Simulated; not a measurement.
One slab under several functionals: rocksalt MgO (100), 3 layers

All-electron LAPW, scalar-relativistic, no spin–orbit coupling; no spin polarisation. Each functional has its own bulk lattice constant and relaxed 1×1 slab, with 16 to 20 Å of vacuum and a dipole correction.

| functional | area (Å²) | γ (J/m²) | Δd12 (%) |
| --- | --- | --- | --- |
| LDA | 8.65 | ? | 0.1 |
| PBE | 9.05 | ? | 0.0 |
| r²SCAN | 8.84 | 1.09 | 0.1 |

What belongs in the row "PBE", column "γ (J/m²)"?

0.89.

Fill in "γ (J/m²)" for the row "LDA".

1.16.

Time and hardware: 9 timed runs behind this needed 7.4 s to 2.7 min of wall time each (median 56 s), on 2 threads of various Arm Neoverse and Intel Xeon processors. Shared hosts; development build.
